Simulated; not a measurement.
Theory: DFT PBE, scalar-relativistic, plane waves, PAW. Several structures of Si2WC3 were relaxed, and the powder pattern of one of them was computed from 10° to 70° in 2θ (λ = 1.5406 Å; lines under 1 % are left out).

Cu Kα1 powder pattern (kinematic, no thermal factors).
2θ (°) (relative intensity): 18.41 (68), 21.23 (100), 30.69 (43), 33.92 (80), 35.15 (79), 37.31 (15), 38.77 (22), 39.96 (46), 40.74 (39), 43.24 (20), 50.23 (24), 51.31 (11), 52.19 (22), 54.90 (9), 56.43 (9), 57.35 (11), 57.50 (43), 60.56 (8), 60.59 (10), 63.90 (6), 64.96 (11), 67.10 (12), 67.85 (10), 69.07 (22)

Question: Which structure gives it?
1. Space group Cmc2_1 (No. 36), orthorhombic, a = 9.830 Å, b = 5.661 Å, c = 4.826 Å. Around Si lie 4 C at 1.86–1.91 Å and 1 W at 2.88 Å; W has 3 C at 2.08 Å, 1 C at 2.24 Å, 1 C at 2.64 Å, 2 Si at 2.88 Å and 2 W at 2.96 Å; C on a site of symmetry 1 is surrounded by 3 Si at 1.86–1.88 Å and 1 W at 2.08 Å; 1 more site not described.
2. Space group Imm2 (No. 44), orthorhombic, a = 3.054 Å, b = 9.632 Å, c = 4.642 Å. Si is surrounded by 4 C at 1.89–1.91 Å; around W lie 4 C at 2.05–2.11 Å; C on a site of symmetry m is surrounded by 3 Si at 1.89–1.91 Å and 1 W at 2.05 Å; 1 more site not described.
3. Space group P3m1 (No. 156), trigonal, a = 3.014 Å, c = 8.089 Å. Si on its first site is surrounded by 4 C at 1.84–1.94 Å and 1 W at 2.47 Å; around W lie 3 C at 2.14 Å, 3 C at 2.38 Å and 1 Si at 2.47 Å; around C on its first site lie 3 Si at 1.94 Å and 3 W at 2.38 Å; 3 more sites not described.

Answer: 2. Its strongest line, at 2θ = 21.23°, has d = λ/(2 sin θ) = 4.182 Å and is the (0 1 1) reflection of the conventional Imm2 cell with a = 3.054 Å, b = 9.632 Å, c = 4.642 Å. The others have their strongest lines at 25.9° (1); 10.9° (3).

The cells needn't be stable.
